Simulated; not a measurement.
An input (plane waves, PAW) for RhTe (zincblende structure) that has something wrong with it:

```yaml
crystal:
  lattice:
    - [0.0, 2.9354142222, 2.9354142222]
    - [2.9354142222, 0.0, 2.9354142222]
    - [2.9354142222, 2.9354142222, 0.0]
  atoms:
    - { symbol: Rh, position: [0.0, 0.0, 0.0] }
    - { symbol: Te, position: [0.25, 0.25, 0.25] }
basis:
  ecutwfc: 500
  ecutrho_ratio: 4
kpoints:
  mp_grid: { grid: [10, 10, 10] }
hamiltonian:
  xc: r2scan
scf:
  occupations: { method: gaussian, width: 0.05 }
  max_iter: 3
output:
  forces: true
  stress: true
```

Launched as:
```sh
dft run input.yaml --threads 2 --pin off --max-ram 2662MiB --backend cpu --events-out ev --progress --plain --runs-dir out
```

Problem. What is wrong with it?

Solution. Too few SCF iterations. Against the sound input: scf.max_iter: 3.

What the program printed:

SCF trace (energy estimate counted from the last row):
```tsv
iteration	ΔE (eV)	density residual (eV)
1	0.006	7.20e-3
2	-1.0e-04	6.15e-4
3	0.000	5.10e-5
```

```
Error: did not converge after 3 iterations: dr2 = 5.10e-5 (threshold 1.00e-7), under the density mixer `msr1`, which `scf.mixing.algorithm: auto` chose by the deck's other keys (type `scf.mixing.algorithm: msr1` to keep it); raise `scf.max_iter`, which need not help a stalled SCF, or adjust the mixing (`scf.mixing`) or, under a smearing, its width (`scf.occupations.width`, in either direction: another width is another result); this SCF holds its density and magnetisation to the symmetry operations that it keeps, and cannot end on a state that breaks one of them: if the state sought breaks one, re-run with `crystal.symmetry.detect: false`, without `crystal.symmetry.time_reversal: true`, on a non-collinear deck whose state breaks time reversal, with `crystal.symmetry.time_reversal: false` beside it (there exact exchange or a DFT+U term alone can polarise the run; a magnetic state wants starting …
```

The run ended without convergence. Run time: 3.3 s on 2 threads of Arm Neoverse V2 (shared host), peak memory 0.44 GiB. The run before the change (r²SCAN, 500 eV, 10×10×10 mesh) gave:

| run | P (GPa) | gap on the mesh (eV) | cell moment (μB) | largest force component (eV/Å) |
| --- | --- | --- | --- | --- |
| sound | 0.0 | metal | – | 0.000 |

The start was a prototype's sites filled with these elements. The Crystallography Open Database lists the compound in space group P63/mmc, so this is a trial structure.

Of that run: The cell is a metal with an odd number of electrons, and spin polarisation wasn't tried.
